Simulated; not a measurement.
Computed with DFT PBE, scalar-relativistic, plane waves, PAW. Several structures of Si4Mo from a search were relaxed, and the powder pattern of one of them was computed from 10° to 70° in 2θ (λ = 1.5406 Å).

Cu Kα1 powder pattern (kinematic, no thermal factors).
2θ (°) (relative intensity): 20.68 (58), 22.31 (80), 24.13 (80), 37.83 (12), 38.39 (24), 40.27 (100), 42.07 (41), 43.50 (74), 45.52 (12), 48.13 (19), 49.42 (35), 50.65 (50), 57.85 (7), 58.26 (7), 60.51 (6), 62.38 (5), 63.71 (9), 64.78 (17), 65.16 (2), 67.89 (21), 68.69 (4), 69.97 (19)

Question: Which structure gives it?
A.

Space group Fmmm (No. 69). a = 4.752 Å, b = 7.964 Å, c = 8.583 Å, α = 90.00°, β = 90.00°, γ = 90.00°
```
atom  site  symmetry       x       y       z
  Si    8d     .2/m. 0.2500  0.0000  0.2500
  Si    8h       m2m  0.5000  0.6696  0.0000
  Mo    4b       mmm  0.5000  0.0000  0.0000
```

B.

Space group I4/mmm (No. 139). a = 3.331 Å, b = 3.331 Å, c = 12.654 Å, α = 90.00°, β = 90.00°, γ = 90.00°
| atom | site | symmetry | x | y | z |
| --- | --- | --- | --- | --- | --- |
| Si | 4e | 4mm | 0.0000 | 0.0000 | 0.4017 |
| Si | 4e | 4mm | 0.5000 | 0.5000 | 0.2901 |
| Mo | 2a | 4/mmm | 0.0000 | 0.0000 | 0.0000 |

C.

Space group Immm (No. 71). a = 4.639 Å, b = 5.341 Å, c = 6.511 Å, α = 90.00°, β = 90.00°, γ = 90.00°
| atom | site | symmetry | x | y | z |
| --- | --- | --- | --- | --- | --- |
| Si | 8l | m.. | 0.0000 | 0.7248 | 0.3230 |
| Mo | 2a | mmm | 0.0000 | 0.0000 | 0.0000 |

Answer: A. Its strongest line, at 2θ = 40.27°, has d = λ/(2 sin θ) = 2.237 Å and is the (1 3 1) reflection of the conventional Fmmm cell with a = 4.752 Å, b = 7.964 Å, c = 8.583 Å. The others have their strongest lines at 21.5° (Immm); 44.9° (I4/mmm). In energy it lies 163 meV/atom above the lowest of those shown.

These are computed cells and needn't be stable.

Cost: 3 of the runs behind this (PBE cell relaxation; inputs of 5 atoms) took 44 s to 2.5 min of wall time each, on one thread of Intel Xeon at 2.7 GHz. Launch command: `dft run input.yaml --threads 1 --pin off --max-ram 2560MiB --backend cpu --events-out ev --progress --plain --runs-dir out`. The hosts were shared with other jobs. The program was a development build.
